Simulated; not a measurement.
Method: PBEsol, scalar-relativistic; no spin polarisation; PAW, 420 eV, 8×8×8 k-mesh, Gaussian smearing of 0.05 eV. The datasets are the program's generated set soft_2.

A crystal of composition XZn3, relaxed at this level of theory, gives this pattern between 10° and 80°.

Cu Kα1 powder pattern (kinematic, no thermal factors).
```csv
2θ (°),relative intensity
20.25,10
28.80,8
35.46,100
41.18,49
46.30,4
51.02,3
59.65,32
63.67,2
67.56,2
71.35,36
75.05,10
78.69,1
```

**Question.** Which lattice and cell does the pattern come from?

**Answer.** Cubic, space group Pm-3m (No. 221), a = 4.381 Å, b = 4.381 Å, c = 4.381 Å, α = 90.00°, β = 90.00°, γ = 90.00°. The line positions fix the lattice at most, not the space group, and lines under 1 % of the strongest aren't listed; this is the group of the computed cell.

A compound XZn3 has these computed properties.

```yaml
Band_gap: zero (metallic)
Density_of_states_at_the_Fermi_level: about 0.9 states/(eV·atom)
f_electrons_orthogonalised_atomic_orbitals: X 0.16
Formation_energy_from_the_elements_0_K_uncorrected: -0.06 eV/atom
Bulk_modulus_Birch–Murnaghan: 59 GPa
Pressure_derivative_B0′: 4.4
```

Sites: X on 1a, Zn on 3c.

**Question.** Which element is X?
A. Cs
B. La
C. Pr
D. Ce

**Answer.** B. X is La, so the compound is LaZn3.

The start was a prototype's sites filled with these elements, not a measured cell.

No spin–orbit coupling, a notable omission for heavy elements.

Time and hardware: 5 of the runs behind this (PBEsol single point; inputs of 4 atoms) needed 3.3 to 14 s of wall time each (median 3.4 s), on 4 threads of Arm Neoverse N1. Launch command: `dft run input.yaml --threads 4 --pin off --max-ram 4096MiB --backend cpu --events-out ev --progress --plain --runs-dir out`. The hosts were shared with other jobs. The program was a development build.
